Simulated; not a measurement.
A run of the program:

The input input.yaml:

```yaml
crystal:
  lattice:
    - [3.17322194, 0.0, 0.0]
    - [-1.58661097, 2.74809081, 0.0]
    - [0.0, 0.0, 3.0969074]
  atoms:
    - { symbol: Nd, position: [0.0, 0.0, 0.0], spin: 3.42 }
    - { symbol: O, position: [0.6666666667, 0.3333333333, 0.5] }
hamiltonian:
  xc: lda
  pseudopotentials: { kind: paw }
  hubbard: { sites: [{ species: Nd, l: f, u_eff: 3.0 }] }
magnetization:
  spin_polarized: true
kpoints:
  mp_grid: { grid: [7, 7, 6] }
scf:
  occupations: { method: gaussian, width: 0.05 }
output:
  forces: true
  stress: true
  eigenvalues: true
```

Potentials or basis: built-in PAW.

The run is started by

```bash
$ dft run input.yaml --threads 2 --pin off --max-ram 5632MiB --backend cpu --events-out ev --progress --plain --runs-dir out
```

Hardware: 2 threads of AMD EPYC 9R45 96-Core Processor (Zen 5) (shared host).

Question: Estimate the wall time of this run.

Answer: Wall time 4.5 s on 2 threads of AMD EPYC 9R45 96-Core Processor (Zen 5), on a shared host, peak memory 0.43 GiB. Counts: scf iterations 22, plane waves 539, k points 40, bands 22.
